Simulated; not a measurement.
# NaGdS2 (NaFeO2 type): a single-point run

Wanted: a converged single-point run for NaGdS2 (NaFeO2 type), and a check of what comes out. The structure is shown as the input types it.

Program: an electronic-structure code. Level of theory: DFT PBE+U, scalar-relativistic, plane waves, PAW. These are calculated values, not measurements.

3 further runs of the same task are left out: 3 set aside as unsound or not needed.

**1. The run**

Input file input.yaml:

```yaml
crystal:
  lattice:
    - [2.008987899734, 1.159889704726, 6.624798001975]
    - [-2.008987899734, 1.159889704726, 6.624798001975]
    - [1.831002485023e-33, -2.319779409405, 6.624798001983]
  atoms:
    - { symbol: Xx, position: [0.5, 0.5, 0.5] }
    - { symbol: Gd, position: [-5.116563948556e-21, -5.116563948555e-21, -5.116563937784e-21], spin: 7.0 }
    - { symbol: S, position: [0.2563294064735, 0.2563294064735, 0.2563294064735] }
    - { symbol: S, position: [0.7436705935265, 0.7436705935265, 0.7436705935265] }
basis:
  ecutwfc: 420
  ecutrho_ratio: 4
kpoints:
  mp_grid: { grid: [8, 8, 8] }
hamiltonian:
  xc: pbe
  hubbard: { sites: [{ species: Gd, l: f, u_eff: 6.0 }] }
scf:
  occupations: { method: gaussian, width: 0.05 }
  max_iter: 80
output:
  forces: true
  stress: true
magnetization:
  spin_polarized: true
```

On the command line:

```
dft run input.yaml --threads 4 --pin off --max-ram 6144MiB --backend cpu --events-out ev --progress --plain --runs-dir out
```

Q: Will this input give a usable result? If not, why, and what should change?

Nothing was computed: the input was turned down at the start. The line that matters: «line 7 column 17: `Xx` is not an element symbol (H … Og, case-exact)»

An atom's symbol is no element symbol as the program reads them.

Fix: mend the symbol.
